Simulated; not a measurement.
# Is this HfPdSe4 structure stable?

The structure comes from a generated guess, relaxed at this level; another structure or a mixture of phases may lie lower.

All numbers below come from DFT PBE, scalar-relativistic, plane waves, PAW. Plane waves to 420 eV, a 12×12×4 mesh through Γ for the 6-atom cell and 0.02 eV Gaussian smearing; no spin polarisation.

```xyz
6
Lattice="3.7553 0.0000 0.0000 -1.8776 3.2522 0.0000 0.0000 0.0000 13.4302" Properties=species:S:1:pos:R:3 pbc="T T T"
Hf    0.0000    0.0000    0.0000
Pd    0.0000    0.0000    6.7151
Se    1.8776    1.0841   11.8471
Se    1.8776    1.0841    5.4163
Se    0.0000    2.1681    8.0139
Se    0.0000    2.1681    1.5832
```

Formation energies are uncorrected and refer to the elements' standard structures at the same level.

Task: These tests were run: energy against the elements; elastic tensor. What do they show?

Result:

```csv
test,result
energy against the elements,−0.798 eV/atom
elastic tensor,least eigenvalue 1 GPa
```

It fails none of these tests. Whether a mixture of other phases lies lower isn't tested here. Phonons away from Γ weren't computed.

No dispersion correction is applied, so the spacing and binding between layers, chains or molecules are poorly described. These runs have no spin–orbit coupling, which can matter for Hf. The reference form of Se is held partly by dispersion forces, which this level lacks. The run for the elastic tensor used a 12×12×4 k mesh.

Wall times with 6 atoms in the input, where recorded: PBE single point (2 runs), 3.3 to 13 s each; PBE cell relaxation (2 runs), 23 s to 2.1 min each; PBE elastic-constant run, 18 min. They ran on one thread of AMD EPYC 9R45 (Zen 5). Launch command: `dft run input.yaml --threads 1 --pin off --max-ram 2560MiB --backend cpu --events-out ev --progress --plain --runs-dir out`. This isn't a like-for-like benchmark. The hosts were shared with other jobs. The program was a development build.
